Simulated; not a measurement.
## Two states of TlNiN$_{2}$

```
CELL_PARAMETERS angstrom
0.00000 6.26577 4.66265
-2.71316 4.69933 0.00000
5.42632 3.13289 -4.66265
ATOMIC_POSITIONS crystal
N 0.25000 0.50000 0.25000
N 0.75000 0.50000 0.75000
N 0.00000 0.50000 0.00000
N 0.50000 0.50000 0.50000
N 0.25000 0.00000 0.25000
N 0.75000 0.00000 0.75000
N 0.00000 0.00000 0.50000
N 0.50000 0.00000 0.00000
Tl 0.24600 0.75400 0.87700
Tl 0.74600 0.75400 0.37700
Tl 0.25400 0.24600 0.62300
Tl 0.75400 0.24600 0.12300
Ni 0.26200 0.23800 0.11900
Ni 0.76200 0.23800 0.61900
Ni 0.23800 0.76200 0.38100
Ni 0.73800 0.76200 0.88100
```

The numbers come from plane-wave PAW DFT: PBE, with U_eff = 3.98 eV on Ni d, V = 0.5 eV between Ni d and N p within 1.997 Å (all-electron-ortho-atomic projectors), 420 eV, 3×6×3 Γ-centred k points, fermi-dirac occupations (width 0.1 eV). Nothing was relaxed.

State A: N1 up, N2 up, N3 up, N4 up, N5 up, N6 up, N7 up, N8 up, Ni13 up, Ni14 up, Ni15 up, Ni16 up (collinear spin). State B: no moments (no spin polarisation).

Q: Which state is lower, and how do they differ?

A: State A is lower by 66.4 meV an atom at zero smearing; in free energy at this smearing B lies +54.4 meV an atom from A.

```
state  free energy (meV/atom)  largest moment in a small sphere (μB)  net moment (μB/cell)  gap on mesh (eV)  pressure (GPa)  largest force (eV/Å)
    A                     0.0                                   0.65                  8.05             metal            18.2                  0.67
    B                    54.4                                   0.00                  0.00             metal            15.8                  0.95
```

Origin: a known structure type with other elements, at an estimated volume, so it need not be a known compound. Caveats: another magnetic order, which this cell may not hold, can open a gap; the k mesh is coarse if the cell is a metal; atoms or cell far from equilibrium.

Timing: of two timed runs behind this (inputs of 16 atoms), the shorter took 1.7 min of wall time and the longer 3.3 min, on 2 threads (processor not recorded). The program was a development build.
